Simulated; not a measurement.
RuSb in the rocksalt structure

The computed numbers are results of PBE, scalar-relativistic (no spin polarisation) in a plane-wave PAW code at 420 eV, Γ-centred 12×12×12 mesh, 0.05 eV Gaussian smearing; PAW files: the program's generated set soft_2.

```cif
data_structure
_symmetry_space_group_name_H-M 'P 1'
_symmetry_Int_Tables_number 1
_cell_length_a 3.8075
_cell_length_b 3.8075
_cell_length_c 3.8075
_cell_angle_alpha 60.000
_cell_angle_beta 60.000
_cell_angle_gamma 60.000
_cell_volume 39.03
loop_
_atom_site_label
_atom_site_type_symbol
_atom_site_fract_x
_atom_site_fract_y
_atom_site_fract_z
_atom_site_occupancy
Ru1 Ru 0.50000 0.50000 0.50000 1
Sb1 Sb 0.00000 0.00000 0.00000 1
```

This is a trial structure; measured cells of the compound in the Crystallography Open Database are in space group Pnma.

The geometry was relaxed with PBE and stays fixed; the gap of the first row includes a band path, the others are on their meshes. A negative pressure means that the level wants a smaller cell.

```
                       level            k-mesh  gap (eV)  P (GPa)  rough cost (core-min)
                         PBE          12×12×12     metal      0.1                      –
                      r²SCAN  12×12×12, 500 eV     metal     -2.5                   0.16
PBE with spin–orbit coupling          12×12×12     metal      0.3                    0.5
                         LDA          12×12×12     metal     -8.6                   0.07
```

(1) And under PBEsol (12×12×12): gap, pressure?

Answer:

(1) Gap zero (metallic), pressure -5.6 GPa; cost roughly 4 core-seconds.

**Reading the ladder.**

To first order a pressure P at this geometry moves the equilibrium volume by ΔV/V ≈ P/B0, with B0 = 136 GPa from PBE's equation of state: r²SCAN −2.50/135.8 = −1.8 %, about 19.2 Å³/atom; PBEsol −5.59/135.8 = −4.1 %, about 18.7 Å³/atom; LDA −8.62/135.8 = −6.3 %, about 18.3 Å³/atom (from 19.52). These are estimates, not relaxations, and those over 6 % overshoot where the cell shrinks, since it stiffens.

The pressures rise from LDA over PBEsol to PBE. The gradient terms favour an uneven density and so weaken the binding; PBEsol's are smaller than PBE's, and LDA has none.

The cell is a metal with an odd number of electrons, and spin polarisation wasn't tried.

Pressures are a third of the stress tensor's trace; costs are rough, on shared cores (Arm Neoverse V1).
